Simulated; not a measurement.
Computed with an electronic-structure code, DFT PBE, scalar-relativistic, plane waves, PAW. Cutoff 420 eV, Γ-centred meshes of about 0.25 Å⁻¹ or finer for metals and 0.3 Å⁻¹ for insulators (2π included), Gaussian smearing. No spin polarisation.

Relaxed forms of ZnSe₄:

Cell 1.

```
CELL_PARAMETERS angstrom
4.04692 0.00000 0.00000
0.00000 3.94410 0.00000
-1.50435 0.00000 18.26824
ATOMIC_POSITIONS crystal
Zn 0.75047 0.25000 0.00112
Zn 0.24953 0.75000 0.99888
Se 0.35671 0.25000 0.52016
Se 0.64329 0.75000 0.47984
Se 0.24943 0.75000 0.67652
Se 0.95743 0.25000 0.71440
Se 0.75057 0.25000 0.32348
Se 0.04257 0.75000 0.28560
Se 0.71874 0.75000 0.91593
Se 0.28126 0.25000 0.08407
```

Cell 2.

```
CELL_PARAMETERS angstrom
3.38188 -2.42424 0.00000
3.38188 2.42424 0.00000
-2.43458 0.00000 7.93388
ATOMIC_POSITIONS crystal
Zn 0.98679 0.01321 0.00000
Se 0.64923 0.67428 0.59661
Se 0.32572 0.35077 0.40339
Se 0.59478 0.94453 0.16788
Se 0.05547 0.40522 0.83212
```

Question: Order them by Kohn–Sham gap, widest first, and say which is lowest in energy.

Answer: Gaps on the mesh: 0.77 eV for cell 2, none for cell 1. Lowest in energy is cell 2; cell 1 lies 15 meV/atom higher. The lowest form also has the widest gap. Counting Se atoms around Zn (those within 1.25 times the shortest such distance or 1.15 times the sum of covalent radii): cell 1 (P2_1/m, 29.2 Å³/atom) has Zn 4 and Se–Se chains (shortest 2.43 Å); cell 2 (C2, 26.0 Å³/atom) has Zn 4 and Se–Se units of three or more atoms (shortest 2.30 Å).

Gaps are read on each cell's k mesh and can be smaller between its points; Kohn–Sham gaps at this level usually fall short of measured ones, and a small gap can close altogether. The k mesh leaves some 4 meV/atom of noise in the energy of each metallic cell. No dispersion correction is applied, so the spacing and binding between layers, chains or molecules are poorly described (P2_1/m), and this can change margins and order among such cells. With atoms moved at random, cell 2 came back. Cell 1 had no clear such test and can be a saddle point. Some structure types and database cells were kept out of the candidates from the start, so a known form may be missing.

Wall time of the runs, where recorded: PBE cell relaxation (2 runs, 5 to 10 atoms), 3.4 to 20 min each on one thread; PBE phonon run, 17 min on 3 threads. They ran on Intel Xeon at 2.7 GHz. Launch command of the longest: `dft run input.yaml --threads 1 --pin off --max-ram 2560MiB --backend cpu --events-out ev --progress --plain --runs-dir out`. Each time covers all that its run computed. The hosts were shared, so the times are rough. The program was a development build.
